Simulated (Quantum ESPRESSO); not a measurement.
# SrO (Fm-3m): zone-centre phonons, part 4 of 5

Which modes does SrO (Fm-3m) have at the zone centre?

Quantum ESPRESSO 7.5; DFT PBE, scalar-relativistic, plane waves, GBRV ultrasoft pseudopotentials.

So far. Step 6 (Modes with the sum rule): The rule moves no optical mode by more than 0.1 cm⁻¹. Step 8 (The LO-TO splitting (1 0 0)): The field moves one mode, from 190 to 446 cm⁻¹; the others stay.

The database entry behind the starting cell differs from later determinations by our own check (about 0.5 % short), so it need not match the best structure at ambient conditions.

## Step 10: Zone-centre response, volume × 0.94

It starts from a fresh copy of the ground state of step 9.

Contents of ph.in:

```
phonons
&INPUTPH
  prefix = 'x'
  outdir = './tmp'
  fildyn = 's.dyn'
  tr2_ph = 1.0d-18
  epsil  = .true.
/
0.000000000000 0.000000000000 0.000000000000
```

Run with:

```console
OMP_NUM_THREADS=1 mpirun -n 4 ph.x -nk 4 -in ph.in > ph.out
```

Output:

```text
[banners, grids, parts of the stress and lines that vanish by symmetry left out]
[banner, memory and clock lines left out]
Program PHONON v.7.5

     ./tmp/x.save/

     IMPORTANT: XC functional enforced from input :
     Exchange-correlation= PBE
                           (   1   4   3   4   0   0   0)
     Any further DFT definition will be discarded
     Please, verify this is what you really want

     G-vector sticks info

     Check: negative core charge=   -0.000001

     negative rho (up, down):  6.530E-02 0.000E+00
     Reading collected, re-writing distributed wavefunctions in ./tmp/

     Number and degeneracy of irreps per q-point
       N         xq(1)         xq(2)         xq(3)   N irreps
       1   0.000000000   0.000000000   0.000000000       2
        3   3

     Calculation of q =    0.0000000   0.0000000   0.0000000

     phonons

     bravais-lattice index     =            2
     lattice parameter (alat)  =       9.6187  a.u.
     unit-cell volume          =     222.4809 (a.u.)^3
     number of atoms/cell      =            2
     number of atomic types    =            2
     kinetic-energy cut-off    =      55.0000  Ry
     charge density cut-off    =     440.0000  Ry
     convergence threshold     =      1.0E-18
     beta                      =       0.7000
     number of iterations used =            4
     Exchange-correlation= PBE
                           (   1   4   3   4   0   0   0)

     celldm(1)=    9.61873  celldm(2)=    0.00000  celldm(3)=    0.00000
     celldm(4)=    0.00000  celldm(5)=    0.00000  celldm(6)=    0.00000

     crystal axes: (cart. coord. in units of alat)
               a(1) = ( -0.5000  0.0000  0.5000 )
               a(2) = (  0.0000  0.5000  0.5000 )
               a(3) = ( -0.5000  0.5000  0.0000 )

     reciprocal axes: (cart. coord. in units 2 pi/alat)
               b(1) = ( -1.0000 -1.0000  1.0000 )
               b(2) = (  1.0000  1.0000  1.0000 )
               b(3) = ( -1.0000  1.0000 -1.0000 )

     Atoms inside the unit cell:

     Cartesian axes

     site n.  atom      mass           positions (alat units)
        1  Sr     87.6200   tau(    1) = (   -0.50000    0.50000    0.50000  )
        2  O      15.9990   tau(    2) = (    0.00000    0.00000    0.00000  )

     Computing dynamical matrix for
                    q = (   0.0000000   0.0000000   0.0000000 )

     49 Sym.Ops. (with q -> -q+G )

     G cutoff = 1031.1649  (  34621 G-vectors)     FFT grid: ( 45, 45, 45)
     G cutoff =  515.5825  (  12195 G-vectors)  smooth grid: ( 36, 36, 36)
     number of k points=    29
                       cart. coord. in units 2pi/alat
        k(    1) = (   0.0000000   0.0000000   0.0000000), wk =   0.0039062
        k(    2) = (  -0.1250000   0.1250000  -0.1250000), wk =   0.0312500
        k(    3) = (  -0.2500000   0.2500000  -0.2500000), wk =   0.0312500
        [... further k-points left out ...]

     PseudoPot. # 1 for Sr read from file:
     ./pseudo/Sr.upf
     Pseudo is Ultrasoft + core correction, Zval = 10.0
     Using radial grid of  883 points,  6 beta functions with:
                l(1) =   0
                l(2) =   0
                l(3) =   1
                l(4) =   1
                l(5) =   2
                l(6) =   2
     Q(r) pseudized with  6 coefficients,  rinner =    1.400   1.400   1.400
                                                       1.400   1.400

     PseudoPot. # 2 for O  read from file:
     ./pseudo/O.upf
     Pseudo is Ultrasoft + core correction, Zval =  6.0
     Using radial grid of  737 points,  5 beta functions with:
                l(1) =   0
                l(2) =   0
                l(3) =   1
                l(4) =   1
                l(5) =   2
     Q(r) pseudized with  8 coefficients,  rinner =    0.900   0.900   0.900
                                                       0.900   0.900

     Mode symmetry, O_h (m-3m)  point group:

     Electric field:
     Dielectric constant
     Born effective charges as d Force / d E

     Atomic displacements:
     There are    2 irreducible representations

     Representation     1      3 modes -  To be done

     Representation     2      3 modes -  To be done

     Alpha used in Ewald sum =   2.8000

     negative rho (up, down):  6.530E-02 0.000E+00

     Electric Fields Calculation

      iter #   1   av.it.:   5.8
      thresh= 1.000E-02 alpha_mix =  0.700 |ddv_scf|^2 =  1.757E-08

      iter #   2   av.it.:  11.7
      thresh= 1.325E-05 alpha_mix =  0.700 |ddv_scf|^2 =  1.200E-09

      iter #   3   av.it.:  11.5
      thresh= 3.464E-06 alpha_mix =  0.700 |ddv_scf|^2 =  1.320E-10

      iter #   4   av.it.:  11.3
      thresh= 1.149E-06 alpha_mix =  0.700 |ddv_scf|^2 =  3.145E-12

      iter #   5   av.it.:  11.2
      thresh= 1.773E-07 alpha_mix =  0.700 |ddv_scf|^2 =  3.484E-14

      iter #   6   av.it.:  11.7
      thresh= 1.867E-08 alpha_mix =  0.700 |ddv_scf|^2 =  3.533E-16

      iter #   7   av.it.:  11.0
      thresh= 1.880E-09 alpha_mix =  0.700 |ddv_scf|^2 =  3.336E-17

      iter #   8   av.it.:  11.5
      thresh= 5.776E-10 alpha_mix =  0.700 |ddv_scf|^2 =  8.720E-20

     End of electric fields calculation

          Dielectric constant in cartesian axis

          (       3.803114788       0.000000000       0.000000000 )
          (       0.000000000       3.803114788      -0.000000000 )
          (       0.000000000      -0.000000000       3.803114788 )

          Effective charges (d Force / dE) in cartesian axis without acoustic sum rule applied (asr)

           atom    1  Sr    Mean Z*:        2.46992
      Ex  (        2.46992        0.00000       -0.00000 )
      Ey  (        0.00000        2.46992       -0.00000 )
      Ez  (       -0.00000       -0.00000        2.46992 )
           atom    2  O     Mean Z*:       -2.46977
      Ex  (       -2.46977       -0.00000        0.00000 )
      Ey  (        0.00000       -2.46977        0.00000 )
      Ez  (       -0.00000        0.00000       -2.46977 )

          Effective charges Sum: Mean:        0.00014
              0.00014        0.00000       -0.00000
              0.00000        0.00014        0.00000
              0.00000        0.00000        0.00014

          Effective charges (d Force / dE) in cartesian axis with asr applied:
           atom    1  Sr    Mean Z*:        2.46985
      E*x (        2.46985        0.00000       -0.00000 )
      E*y (        0.00000        2.46985       -0.00000 )
      E*z (        0.00000       -0.00000        2.46985 )
           atom    2  O     Mean Z*:       -2.46985
      E*x (       -2.46985       -0.00000        0.00000 )
      E*y (       -0.00000       -2.46985        0.00000 )
      E*z (       -0.00000        0.00000       -2.46985 )

     Representation #   1 modes #   1   2   3

     Self-consistent Calculation

      iter #   1   av.it.:   6.3
      thresh= 1.000E-02 alpha_mix =  0.700 |ddv_scf|^2 =  4.856E-07

      iter #   2   av.it.:  12.1
      thresh= 6.968E-05 alpha_mix =  0.700 |ddv_scf|^2 =  8.834E-09

      iter #   3   av.it.:  12.3
      thresh= 9.399E-06 alpha_mix =  0.700 |ddv_scf|^2 =  1.205E-10

      iter #   4   av.it.:  12.2
      thresh= 1.098E-06 alpha_mix =  0.700 |ddv_scf|^2 =  2.665E-12

      iter #   5   av.it.:  11.4
      thresh= 1.633E-07 alpha_mix =  0.700 |ddv_scf|^2 =  6.921E-15

      iter #   6   av.it.:  12.3
      thresh= 8.319E-09 alpha_mix =  0.700 |ddv_scf|^2 =  1.372E-16

[...]
End of self-consistent calculation

     Convergence has been achieved

     Representation #   2 modes #   4   5   6

     Self-consistent Calculation

[...]
iter #   2   av.it.:  12.2
      thresh= 5.931E-05 alpha_mix =  0.700 |ddv_scf|^2 =  1.857E-08

      iter #   3   av.it.:  12.2
      thresh= 1.363E-05 alpha_mix =  0.700 |ddv_scf|^2 =  3.936E-10

      iter #   4   av.it.:  12.1
      thresh= 1.984E-06 alpha_mix =  0.700 |ddv_scf|^2 =  7.174E-13

      iter #   5   av.it.:  11.8
      thresh= 8.470E-08 alpha_mix =  0.700 |ddv_scf|^2 =  2.629E-14

      iter #   6   av.it.:  11.9
      thresh= 1.621E-08 alpha_mix =  0.700 |ddv_scf|^2 =  2.677E-16

      iter #   7   av.it.:  11.9
      thresh= 1.636E-09 alpha_mix =  0.700 |ddv_scf|^2 =  1.127E-17

      iter #   8   av.it.:  12.2
      thresh= 3.357E-10 alpha_mix =  0.700 |ddv_scf|^2 =  1.563E-19

     End of self-consistent calculation

     Convergence has been achieved

     Number of q in the star =    1
     List of q in the star:
          1   0.000000000   0.000000000   0.000000000

          Dielectric constant in cartesian axis

          (       3.803114788       0.000000000       0.000000000 )
          (       0.000000000       3.803114788      -0.000000000 )
          (       0.000000000      -0.000000000       3.803114788 )

          Effective charges (d Force / dE) in cartesian axis without acoustic sum rule applied (asr)

           atom    1  Sr    Mean Z*:        2.46992
      Ex  (        2.46992        0.00000       -0.00000 )
      Ey  (        0.00000        2.46992       -0.00000 )
      Ez  (       -0.00000       -0.00000        2.46992 )
           atom    2  O     Mean Z*:       -2.46977
      Ex  (       -2.46977       -0.00000        0.00000 )
      Ey  (        0.00000       -2.46977        0.00000 )
      Ez  (       -0.00000        0.00000       -2.46977 )

          Effective charges Sum: Mean:        0.00014
              0.00014        0.00000       -0.00000
              0.00000        0.00014        0.00000
              0.00000        0.00000        0.00014

          Effective charges (d Force / dE) in cartesian axis with asr applied:
           atom    1  Sr    Mean Z*:        2.46985
      E*x (        2.46985        0.00000       -0.00000 )
      E*y (        0.00000        2.46985       -0.00000 )
      E*z (        0.00000       -0.00000        2.46985 )
           atom    2  O     Mean Z*:       -2.46985
      E*x (       -2.46985       -0.00000        0.00000 )
      E*y (       -0.00000       -2.46985        0.00000 )
      E*z (       -0.00000        0.00000       -2.46985 )

     Diagonalizing the dynamical matrix

     q = (    0.000000000   0.000000000   0.000000000 )

 **************************************************************************
     freq (    1) =       0.034693 [THz] =       1.157240 [cm-1]
     freq (    2) =       0.034693 [THz] =       1.157240 [cm-1]
     freq (    3) =       0.034693 [THz] =       1.157240 [cm-1]
     freq (    4) =       6.792846 [THz] =     226.584961 [cm-1]
     freq (    5) =       6.792846 [THz] =     226.584961 [cm-1]
     freq (    6) =       6.792846 [THz] =     226.584961 [cm-1]
 **************************************************************************

     Mode symmetry, O_h (m-3m)  point group:

     freq (   1-   3) =          1.2  [cm-1]   --> T_1u G_15  G_4- I
     freq (   4-   6) =        226.6  [cm-1]   --> T_1u G_15  G_4- I
```

The job ended after 86 s (4 MPI ranks of Arm Neoverse V1, shared host).

This step gave:

```
miss of the charge sum rule                                       : 1.50e-4 e
largest acoustic frequency at the zone centre before the sum rule : 1.16 cm⁻¹
highest optical zone-centre mode (no LO-TO term)                  : 226.6 cm⁻¹
lowest optical zone-centre mode                                   : 226.6 cm⁻¹
mean high-frequency dielectric constant                           : 3.803
largest Born charge in size (third of the trace)                  : 2.470 e
```

Born charge (rows field, columns displacement), before the sum rule (e), principal values of the symmetric part by kind of site:

```tsv
atom	atoms with these values	low	middle	high	mean
Sr1	1	2.47	2.47	2.47	2.47
O2	1	-2.47	-2.47	-2.47	-2.47
```

In full for Sr1:

```
2.47 0.00 0.00
0.00 2.47 0.00
0.00 0.00 2.47
```

High-frequency dielectric tensor:

```
3.80 0.00 0.00
0.00 3.80 0.00
0.00 0.00 3.80
```

The highest optical mode without the LO-TO term lies at 226.6 cm⁻¹.

## Step 11: Ground state, volume × 0.97

Contents of scf.in:

```
&CONTROL
  calculation = 'scf'
  prefix      = 'x'
  outdir      = './tmp'
  pseudo_dir  = './pseudo'
  tprnfor     = .true.
  tstress     = .true.
/
&SYSTEM
  ibrav       = 2
  celldm(1)   = 9.71998425
  nat         = 2
  ntyp        = 2
  ecutwfc     = 55.0
  ecutrho     = 440.0
  occupations = 'fixed'
  nbnd        = 10
/
&ELECTRONS
  conv_thr         = 1.0d-12
  mixing_beta      = 0.7
  electron_maxstep = 100
/
ATOMIC_SPECIES
 Sr     87.6200  Sr.upf
 O      15.9990  O.upf
ATOMIC_POSITIONS crystal
 Sr     0.500000000   0.500000000   0.500000000
 O      0.000000000   0.000000000   0.000000000
K_POINTS automatic
 8 8 8 0 0 0
```

Run with:

```console
OMP_NUM_THREADS=1 mpirun -n 4 pw.x -nk 4 -in scf.in > scf.out
```

Output:

```text
[banners, grids, parts of the stress and lines that vanish by symmetry left out]
[banner, memory and clock lines left out]
Program PWSCF v.7.5

[...]
kinetic-energy cutoff     =      55.0000  Ry
     charge density cutoff     =     440.0000  Ry
     scf convergence threshold =      1.0E-12
[...]
Exchange-correlation= SLA  PW   PBE  PBE
                           (   1   4   3   4   0   0   0)
[...]
48 Sym. Ops., with inversion, found
[...]
number of k points=    29
[...]
End of self-consistent calculation
[...]
highest occupied, lowest unoccupied level (ev):     8.0416   11.3646
!    total energy              =    -102.70035411 Ry
[...]
convergence has been achieved in  22 iterations
[...]
atom    1 type  1   force =     0.00000000    0.00000000    0.00000000
     atom    2 type  2   force =     0.00000000    0.00000000   -0.00000000
     Total force =     0.000000     Total SCF correction =     0.000000
[...]
total   stress  (Ry/bohr**3)                   (kbar)     P=       26.78
[...]
XML data file, charge density, pseudopotentials, collected wavefunctions
```

It took 9.6 s on 4 MPI ranks.

Numbers from this step:

```yaml
volume_per_atom: 17.01 Å³
pressure: 2.678 GPa
gap_on_the_k_mesh: 3.323 eV
```

## Step 12: Linear response at Γ, volume × 0.97

It starts from a fresh copy of the ground state of step 11.

ph.in is that of step 10.

Run with:

```console
OMP_NUM_THREADS=1 mpirun -n 4 ph.x -nk 4 -in ph.in > ph.out
```

Output:

```text
[banners, grids, parts of the stress and lines that vanish by symmetry left out]
[banner, memory and clock lines left out]
Program PHONON v.7.5

[...]
Exchange-correlation= PBE
                           (   1   4   3   4   0   0   0)
[...]
kinetic-energy cut-off    =      55.0000  Ry
     charge density cut-off    =     440.0000  Ry
     convergence threshold     =      1.0E-18
[...]
Exchange-correlation= PBE
                           (   1   4   3   4   0   0   0)
[...]
q = (   0.0000000   0.0000000   0.0000000 )
     49 Sym.Ops. (with q -> -q+G )
     G cutoff = 1052.9896  (  35749 G-vectors)     FFT grid: ( 45, 45, 45)
     G cutoff =  526.4948  (  12627 G-vectors)  smooth grid: ( 36, 36, 36)
     number of k points=    29
[...]
Mode symmetry, O_h (m-3m)  point group:
[...]
Dielectric constant
[...]
End of electric fields calculation
          Dielectric constant in cartesian axis
[...]
Ey  (        0.00000        2.45187        0.00000 )
      Ez  (       -0.00000        0.00000        2.45187 )
           atom    2  O     Mean Z*:       -2.45169
      Ex  (       -2.45169       -0.00000        0.00000 )
      Ey  (       -0.00000       -2.45169        0.00000 )
      Ez  (       -0.00000       -0.00000       -2.45169 )
          Effective charges Sum: Mean:        0.00018
[...]
Effective charges (d Force / dE) in cartesian axis with asr applied:
           atom    1  Sr    Mean Z*:        2.45178
[...]
atom    2  O     Mean Z*:       -2.45178
[...]
q = (    0.000000000   0.000000000   0.000000000 )
[...]
freq (    1) =       0.027137 [THz] =       0.905207 [cm-1]
     freq (    2) =       0.027137 [THz] =       0.905207 [cm-1]
     freq (    3) =       0.027137 [THz] =       0.905207 [cm-1]
     freq (    4) =       6.240757 [THz] =     208.169240 [cm-1]
     freq (    5) =       6.240757 [THz] =     208.169240 [cm-1]
     freq (    6) =       6.240757 [THz] =     208.169240 [cm-1]
[...]
Mode symmetry, O_h (m-3m)  point group:
     freq (   1-   3) =          0.9  [cm-1]   --> T_1u G_15  G_4- I
     freq (   4-   6) =        208.2  [cm-1]   --> T_1u G_15  G_4- I
```

The job ended after 87 s (4 MPI ranks; 5.8 min of CPU time).

Read from the output:

```yaml
miss_of_the_charge_sum_rule: 1.80e-4 e
largest_acoustic_frequency_at_the_zone_centre_before_the_sum_rule: 0.91 cm⁻¹
highest_optical_zone_centre_mode_no_lo_to_term: 208.2 cm⁻¹
lowest_optical_zone_centre_mode: 208.2 cm⁻¹
mean_high_frequency_dielectric_constant: 3.789
largest_born_charge_in_size_third_of_the_trace: 2.452 e
```

Born charge (rows field, columns displacement), before the sum rule (e), principal values of the symmetric part by kind of site:

```tsv
atom	atoms with these values	low	middle	high	mean
Sr1	1	2.45	2.45	2.45	2.45
O2	1	-2.45	-2.45	-2.45	-2.45
```

In full for O2:

```
-2.45  0.00  0.00
 0.00 -2.45  0.00
 0.00  0.00 -2.45
```

The highest optical mode without the LO-TO term lies at 208.2 cm⁻¹, -18.4 from the run before.

## Step 13: Self-consistent run for the response, volume × 1.03

Edit scf.in of step 11 so:

```diff
@@ -10,3 +10,3 @@
   ibrav       = 2
-  celldm(1)   = 9.71998425
+  celldm(1)   = 9.91640049
   nat         = 2
```

Run with:

```console
OMP_NUM_THREADS=1 mpirun -n 4 pw.x -nk 4 -in scf.in > scf.out
```

Output:

```text
[banners, grids, parts of the stress and lines that vanish by symmetry left out]
[banner, memory and clock lines left out]
Program PWSCF v.7.5

[...]
kinetic-energy cutoff     =      55.0000  Ry
     charge density cutoff     =     440.0000  Ry
     scf convergence threshold =      1.0E-12
[...]
Exchange-correlation= SLA  PW   PBE  PBE
                           (   1   4   3   4   0   0   0)
[...]
48 Sym. Ops., with inversion, found
[...]
number of k points=    29
[...]
End of self-consistent calculation
[...]
highest occupied, lowest unoccupied level (ev):     7.3990   10.7414
!    total energy              =    -102.70043568 Ry
[...]
convergence has been achieved in  21 iterations
[...]
atom    1 type  1   force =    -0.00000000   -0.00000000   -0.00000000
     atom    2 type  2   force =     0.00000000    0.00000000   -0.00000000
     Total force =     0.000000     Total SCF correction =     0.000000
[...]
total   stress  (Ry/bohr**3)                   (kbar)     P=      -24.18
[...]
XML data file, charge density, pseudopotentials, collected wavefunctions
```

Run time: 9.5 s. Hardware: 4 MPI ranks; 38 s of CPU time.

This step gave:

| Quantity | Value |
| --- | --- |
| volume per atom | 18.06 Å³ |
| pressure | -2.418 GPa |
| gap on the k-mesh | 3.342 eV |

## Step 14: Linear response at Γ, volume × 1.03

It starts from a fresh copy of the ground state of step 13.

ph.in is that of step 12.

Run with:

```console
OMP_NUM_THREADS=1 mpirun -n 4 ph.x -nk 4 -in ph.in > ph.out
```

Output:

```text
[banners, grids, parts of the stress and lines that vanish by symmetry left out]
[banner, memory and clock lines left out]
Program PHONON v.7.5

[...]
Exchange-correlation= PBE
                           (   1   4   3   4   0   0   0)
[...]
kinetic-energy cut-off    =      55.0000  Ry
     charge density cut-off    =     440.0000  Ry
     convergence threshold     =      1.0E-18
[...]
Exchange-correlation= PBE
                           (   1   4   3   4   0   0   0)
[...]
q = (   0.0000000   0.0000000   0.0000000 )
     49 Sym.Ops. (with q -> -q+G )
     G cutoff = 1095.9760  (  38013 G-vectors)     FFT grid: ( 48, 48, 48)
     G cutoff =  547.9880  (  13443 G-vectors)  smooth grid: ( 36, 36, 36)
     number of k points=    29
[...]
Mode symmetry, O_h (m-3m)  point group:
[...]
Dielectric constant
[...]
End of electric fields calculation
          Dielectric constant in cartesian axis
[...]
Ey  (        0.00000        2.42238       -0.00000 )
      Ez  (        0.00000       -0.00000        2.42238 )
           atom    2  O     Mean Z*:       -2.42214
      Ex  (       -2.42214        0.00000        0.00000 )
      Ey  (        0.00000       -2.42214       -0.00000 )
      Ez  (        0.00000       -0.00000       -2.42214 )
          Effective charges Sum: Mean:        0.00024
[...]
Effective charges (d Force / dE) in cartesian axis with asr applied:
           atom    1  Sr    Mean Z*:        2.42226
[...]
atom    2  O     Mean Z*:       -2.42226
[...]
q = (    0.000000000   0.000000000   0.000000000 )
[...]
freq (    1) =      -0.037042 [THz] =      -1.235582 [cm-1]
     freq (    2) =      -0.037042 [THz] =      -1.235582 [cm-1]
     freq (    3) =      -0.037042 [THz] =      -1.235582 [cm-1]
     freq (    4) =       5.152687 [THz] =     171.875131 [cm-1]
     freq (    5) =       5.152687 [THz] =     171.875131 [cm-1]
     freq (    6) =       5.152687 [THz] =     171.875131 [cm-1]
[...]
Mode symmetry, O_h (m-3m)  point group:
     freq (   1-   3) =         -1.2  [cm-1]   --> T_1u G_15  G_4- I
     freq (   4-   6) =        171.9  [cm-1]   --> T_1u G_15  G_4- I
```

Wall time 94 s (4 MPI ranks).

Numbers from this step:

| Property | Result |
| --- | --- |
| miss of the charge sum rule | 2.40e-4 e |
| largest acoustic frequency at the zone centre before the sum rule | -1.24 cm⁻¹ |
| highest optical zone-centre mode (no LO-TO term) | 171.9 cm⁻¹ |
| lowest optical zone-centre mode | 171.9 cm⁻¹ |
| mean high-frequency dielectric constant | 3.772 |
| largest Born charge in size (third of the trace) | 2.422 e |

Born charge (rows field, columns displacement), before the sum rule (e), principal values of the symmetric part by kind of site:

```tsv
atom	atoms with these values	low	middle	high	mean
Sr1	1	2.42	2.42	2.42	2.42
O2	1	-2.42	-2.42	-2.42	-2.42
```

In full for Sr1:

```
2.42 0.00 0.00
0.00 2.42 0.00
0.00 0.00 2.42
```

The highest optical mode without the LO-TO term lies at 171.9 cm⁻¹, -36.3 from the run before.

[end of part 4 of 5]

[Host names and launcher messages were left out of these logs when they were recorded.]

[Logs are printed without paths, hosts, clocks, repeated set-up lines and the standing remarks that a program may print on its own settings, such as how far it seeks lower states.]

[Hosts, paths, dates, database ids (printed as entryN), source tags and the programs' standing remarks are cut or masked in the printed files.]
